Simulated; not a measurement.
TiS in the NiAs-type structure

Computed with an electronic-structure code (plane waves, PAW, 420 eV cutoff): PBEsol, scalar-relativistic, collinear spin, Γ-centred 12×12×6 mesh, 0.05 eV Gaussian smearing; PAW files: the program's generated set soft_2.

```yaml
crystal:
  lattice:
    - [3.20476, 0.00000, 0.00000]
    - [-1.60238, 2.77541, 0.00000]
    - [0.00000, 0.00000, 6.41268]
  atoms:
    - { symbol: Ti, position: [0.00000, 0.00000, 0.00000] }
    - { symbol: Ti, position: [0.00000, 0.00000, 0.50000] }
    - { symbol: S, position: [0.33333, 0.66667, 0.25000] }
    - { symbol: S, position: [0.66667, 0.33333, 0.75000] }
```

The start was a prototype's sites filled with these elements; the Crystallography Open Database holds the compound in this structure.

Magnetic state: non-magnetic, site spin moments none.

Cell and atoms are those of this level's equilibrium.

Path: Γ–M–K–Γ–A–L–H–A | L–M | H–K, with Γ = (0.000, 0.000, 0.000), M = (0.500, 0.000, 0.000), K = (0.333, 0.333, 0.000), A = (0.000, 0.000, 0.500), L = (0.500, 0.000, 0.500), H = (0.333, 0.333, 0.500) in reciprocal vectors of the calculation's cell.

**Question.** Is it a metal or an insulator, and if it has a gap, where are the band edges on this path?

**Answer.** A metal: bands cross the Fermi level.

Bands as a text map, energy in eV from the Fermi level (dashes), each leg drawn with the same width, + spin up, o spin down, # both:
```
  3.71 | #       #  #  ##  ##   #          ##       #     ##  #         #  
  3.43 |  #  #    ###### ###     #        #          #      ##           ##
  3.14 |       ###    ##  #       #      #            #       #####      ##
  2.86 |   ## #      #  ##         #  ####             #    #          ##  
  2.57 |    ##      #  #  #          #    #         #   #  #          #    
  2.29 |   # #############          ####   ######  # ############## ##   ##
  2.00 |    ##### ##   ####        #       ####  #####    ########## ####  
  1.71 |######   ## #      ####   #       #  ######         #      ##      
  1.43 |#####      # #   #########       #         #  #      #       ####  
  1.14 |    #       # #   #     #       #                     #        # ##
  0.86 |  #          ## ####     #     ##           #  #       ##       ###
  0.57 |   ########  # # ##      #######                ##       ##        
  0.29 | ###       ##  ##   #   #### #               #  #                  
  0.00 |#-##--------####--#######---##----------------####---------------##
 -0.29 |##  #      # # ###  ###       #                               ###  
 -0.57 |     #     ##              #            #######            ###     
 -0.86 |      #  ##      #        #    #      ##                           
 -1.14 |       ##                #      #    #              #######        
 -1.43 |#        #        #  ## #        ####             ##               
 -1.71 | # #               ##  #                            ##             
 -2.00 |  # ### #              ##                             ##           
 -2.29 |#      #             ##  #                              ###        
 -2.57 | # #               ##     #                                        
 -2.86 |    ####                   ##                    #      ###        
 -3.14 |                           # ##                ##     ##           
 -3.43 |# #     #         ## #  ###    ##               #   ##             
 -3.71 |###                 ####      #  ###          #   ##               
 -4.00 | ####    #       ####  #            #          #   ##              
        Γ      M      K      Γ      A      L      H      AL       MH      K
```

The starting moments died out; a magnetic state reached from other starts isn't excluded. Compounds of this kind are often insulators, so the metal found may come from the functional, which lacks a U or exact exchange, or from the structure. No antiparallel order was tried, and in such compounds it can hold moments and open a gap where a parallel start collapses. The relaxed cell is 6 % smaller in volume than the cell of this structure in the Crystallography Open Database (15.18 Å³/atom, 1963).

Time and hardware: the run behind this (4 atoms in its input, 2 SCF iterations) needed 18 s (wall time) on 4 threads (processor not recorded). The program was a development build.
